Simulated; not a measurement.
# Property card of a HgTe2 sheet

It was reached by relaxing an invented guess, and it needn't be the stable form of this composition.

Computed with DFT PBE, scalar-relativistic, plane waves, PAW. Settings: cutoff 420 eV, Γ-centred mesh 14×14×1 on the computed 3-atom cell, Gaussian smearing of 0.10 eV; no spin polarisation.

The sheet is periodic along a and b; c holds vacuum.

```
Hg Te
1.0
     3.05647    0.00000    0.00000
     0.00000    3.05647    0.00000
     0.00000    0.00000   36.63503
Hg Te
1 2
Direct
  0.00000 0.00000 0.27296
  0.00000 0.00000 0.36280
  0.00000 0.00000 0.18313
```

The zero of energy is the elements' standard structures at the same level; no fitted shifts are applied. The references include crystalline Hg.

* Layer group: p4/mmm (No. 61)
* In-plane cell: a = 3.056 Å, b = 3.056 Å, γ = 90.0°
* Area per atom: 3.11 Å²
* Thickness between the outermost nuclei: 6.58 Å
* Formation energy: +0.05 eV/atom
* Band gap over mesh and path: none (metal or semimetal)
* Density of states at the Fermi level: 1.8 states/eV per cell
* Löwdin character within 0.5 eV of the Fermi level: Te 5p 78 %, Hg 6s 9 %, unprojected 9 %
* Bader charges (e): Hg1 0.05, Te2 -0.03, Te3 -0.03

Levels along Γ–X–M–Γ, in eV from the Fermi level, sorted by energy at each point. Points in fractions of the primitive reciprocal vectors: Γ (0.000 0.000 0.000), X (0.000 0.500 0.000), M (0.500 0.500 0.000).
```csv
point,"k (1/Å, with 2π)",band 23,band 24,band 25,band 26,band 27,band 28,band 29
Γ,0.000,-3.79,-2.23,2.25,2.79,2.79,2.81,2.81
-,0.147,-3.71,-2.17,1.98,2.00,2.35,2.85,2.88
-,0.294,-3.48,-1.98,0.37,0.39,2.64,3.05,3.07
-,0.441,-3.12,-1.67,-1.34,-1.31,3.10,3.36,3.38
-,0.587,-2.92,-2.90,-2.67,-1.26,3.70,3.73,3.75
-,0.734,-4.22,-4.02,-2.21,-0.80,2.45,4.12,4.14
-,0.881,-5.16,-3.06,-1.82,-0.37,0.96,4.42,4.44
X,1.028,-5.50,-2.47,-1.67,-0.12,0.15,4.27,4.54
-,1.175,-5.44,-2.42,-1.59,0.00,0.21,3.83,3.84
-,1.321,-5.26,-2.26,-1.37,0.34,0.39,2.31,2.32
-,1.468,-4.97,-1.97,-1.04,0.62,0.64,0.70,0.86
-,1.615,-4.59,-1.54,-0.98,-0.97,-0.61,1.10,1.48
-,1.762,-4.20,-2.37,-2.35,-0.94,-0.18,1.60,2.12
-,1.909,-3.87,-3.39,-3.35,-0.27,0.17,2.17,2.66
M,2.056,-3.80,-3.74,-3.74,0.07,0.30,2.88,2.88
-,2.263,-3.56,-3.44,-3.41,-0.65,0.02,1.71,3.22
-,2.471,-3.03,-2.66,-2.64,-2.16,-0.70,0.71,4.13
-,2.679,-2.18,-2.15,-1.69,-1.66,-1.56,-0.25,5.10
-,2.886,-2.47,-1.09,-0.98,-0.96,-0.49,-0.47,3.94
-,3.094,-3.17,-1.72,0.46,0.48,0.84,0.86,3.03
-,3.302,-3.63,-2.11,1.96,1.98,2.14,2.16,2.45
Γ,3.509,-3.79,-2.23,2.25,2.79,2.79,2.81,2.81
```

The last run used a 14×14×1 mesh for its 3-atom cell and Gaussian smearing of 0.10 eV. Spin–orbit coupling, which can matter for Hg and Te, is left out. The reference form of Te is held partly by dispersion forces, which this level lacks.

One of the runs behind this, the PBE single point (3 atoms in its input), took 74 s (wall time) on one thread of Arm Neoverse V2, with a peak memory of 0.73 GiB. The command was `dft run input.yaml --threads 1 --pin off --max-ram 2048MiB --backend cpu --events-out ev --progress --plain --runs-dir out`. The host was shared, so the time is rough. The program was a development build.
